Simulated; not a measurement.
## ZrMo2: input and output

Input file of the program:

```yaml
crystal:
  lattice:
    - [0.0, 3.778317, 3.778317]
    - [3.778317, 0.0, 3.778317]
    - [3.778317, 3.778317, 0.0]
  atoms:
    - { symbol: Mo, position: [0.625, 0.625, 0.625] }
    - { symbol: Mo, position: [0.125, 0.625, 0.625] }
    - { symbol: Mo, position: [0.625, 0.625, 0.125] }
    - { symbol: Mo, position: [0.625, 0.125, 0.625] }
    - { symbol: Zr, position: [0.0, 0.0, 0.0] }
    - { symbol: Zr, position: [0.25, 0.25, 0.25] }
  symmetry: { tolerance: 0.0003 }
kpoints:
  mp_grid: { grid: [6, 6, 6], shift: [0, 0, 0] }
  band_path:
    path:
      - [0.0, 0.0, 0.0]
      - [0.5, 0.0, 0.5]
      - [0.625, 0.25, 0.625]
      - [0.375, 0.375, 0.75]
      - [0.0, 0.0, 0.0]
      - [0.5, 0.5, 0.5]
      - [0.5, 0.25, 0.75]
      - [0.5, 0.0, 0.5]
    npoints: 8
magnetization:
  spin_polarized: false
scf:
  occupations: { method: fermi_dirac, width: 0.0175 }
  lower_state_search: "off"
  max_iter: 200
hamiltonian:
  pseudopotentials: { kind: paw }
  xc: pbe
basis:
  ecutwfc: 420
  fft_grid_basis: typed
output:
  forces: true
  stress: true
  eigenvalues: true
  bader: true
  populations: true
  elf: true
  write_potential: true
  volumetric_format: npy
  dos:
    e_range: [-12, 8]
    de: 0.05
    projected: { site_lists: { Mo: [Mo], Zr: [Zr] } }
checkpoint:
  read: saved_state
```

The run starts from an earlier solution of this cell. 

Parts of the output:

```
Pseudopotentials: kind: paw
Pseudopotential: Mo, paw, valence charge 14, recommended cutoff 420 eV (normal), Mo.paw
Pseudopotential: Zr, paw, valence charge 12, recommended cutoff 420 eV (normal), Zr.paw
Functional definition: PBE
  exchange = pbe_x(kappa = kappa, mu = beta*pi^2/3)
  correlation = pbe_c(beta = beta)
Crystal: 6 atoms, lattice volume = 107.876 Å³
Basis set: ecut = 420 eV, 2085 PW (Γ), exchange–correlation on 72×72×72 points (8 copies of the dense FFT grid, shifted against one another)
Bands: 48, of which v1, the nominal top of the filled ones, is band 40 counted from 1 (39 counted from 0)
Symmetry: 48 space group operations
Space group: Fd-3m (ITA 227), of the structure as read, at distance tolerance 1.4e-3 Å
k-points: 16 of 216
Initial density: read from a saved state, or passed on in memory by an earlier SCF of this step, an earlier step, the calling program or the single point that the run made first
Functional: x = pbe(κ = 0.804, μ = 0.2195), c = pbe(β = 0.0667)
SCF iter   1: F=—  Δρ=3.44e-3  dr2=1.99e-2
SCF iter   2: F=—  Δρ=2.00e-3  dr2=7.10e-3
SCF iter   3: F=—  Δρ=3.06e-4  dr2=6.41e-5
SCF iter   4: F=—  Δρ=4.65e-5  dr2=1.48e-6
SCF iter   5: F=-28192.5652 eV  Δρ=6.76e-6  dr2=3.71e-8
SCF iter   6: F=-28192.5652 eV  Δρ=1.62e-6  dr2=2.77e-9
Free energy (F): -28192.5652 eV
Harris-Foulkes:  -28192.5652 eV  (|F-HF|=1.14e-9)
Internal energy: -28192.5625 eV  (E = F + TS)
E sigma→0 (E₀):  -28192.5639 eV
Entropy (-TS):   -0.0026 eV (-0.441 meV/atom)
Fermi energy:    17.8956 eV
--- Per-component energies (eV) ---
  E_band       = -467.2222
  E_kinetic    = 2432.1672
  E_local      = -4886.7232  (includes V_loc(G=0)·N_el)
  E_nonlocal   = 731.5407
  E_hartree    = 1646.2863
  E_xc         = -1058.4480
  E_vxc        = -1299.4074  (∫ρ·V_xc dr)
  E_paw        = -18713.4266  (= ΣΔE_a)
  E_vpaw       = -737.3714  (= ΣTr[D̂ρ^β])
  E_aug_tail   = 0.0002  (compensation charges beyond the density's cutoff)
  E_ewald      = -8343.9591
  E_smearing   = -0.0026  (= −TS)
--- Stress (GPa, compression-positive) ---
        3.9927       0.0000       0.0000
        0.0000       3.9927       0.0000
        0.0000       0.0000       3.9927
  P = ⅓ Tr σ = 3.9927 GPa (39.927 kbar)
```

Origin: a known structure type with other elements, at an estimated volume, so it need not be a known compound.

Timing: the run behind this (6 atoms in its input) took 61 s (wall time) on one thread (processor not recorded). The program was a development build.
